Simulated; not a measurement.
Level of theory: DFT, PBE, scalar-relativistic, no spin polarisation; plane waves to 420 eV with PAW datasets, Γ-centred 10×10×8 mesh, 0.05 eV Gaussian smearing; PAW files: the program's generated set soft_2.

A crystal of composition XN, relaxed at this level of theory, gives this pattern between 10° and 80°.

Cu Kα1 powder pattern (kinematic, no thermal factors).
2θ (°) (relative intensity): 18.31 (41), 29.39 (100), 32.45 (35), 37.12 (3), 37.51 (7), 44.00 (28), 46.55 (23), 50.11 (14), 50.43 (10), 56.01 (32), 57.03 (4), 60.98 (3), 65.98 (16), 67.17 (14), 67.95 (7), 71.05 (3), 75.72 (6), 76.59 (6), 77.33 (6)

Question: Which lattice and cell does the pattern come from?

Answer: Tetragonal, space group P4/nmm (No. 129), a = 3.899 Å, b = 3.899 Å, c = 4.841 Å, α = 90.00°, β = 90.00°, γ = 90.00°. The line positions fix the lattice at most, not the space group, and lines under 1 % of the strongest aren't listed; this is the group of the computed cell.

A compound XN has these computed properties.

```
Band gap                                              : zero (metallic)
Density of states at the Fermi level                  : 0.47 states/(eV·atom)
Bader charges                                         : X 1.73; N -1.73 e
Formation energy from the elements (0 K, uncorrected) : -1.12 eV/atom
Bulk modulus (Birch–Murnaghan)                        : 55 GPa
```

Sites: X on 2c, N on 2a.

Question: Which element is X?
A. Y
B. Zr
C. Sr
D. Mo

Answer: B. X is Zr, so the compound is ZrN.

This is a trial structure; measured cells of the compound in the Crystallography Open Database are in space group Fm-3m (rock salt).

Wall time of the runs with 4 atoms in the input, where recorded: PBE fixed-volume relaxation (7 runs), 16 to 25 s each; PBE single point, 39 s. They ran on 2 threads of Intel Xeon Platinum 8488C (Sapphire Rapids). Launch command: `dft run input.yaml --threads 2 --pin off --max-ram 2662MiB --backend cpu --events-out ev --progress --plain --runs-dir out`. This isn't a like-for-like benchmark. The hosts were shared with other jobs. The program was a development build.
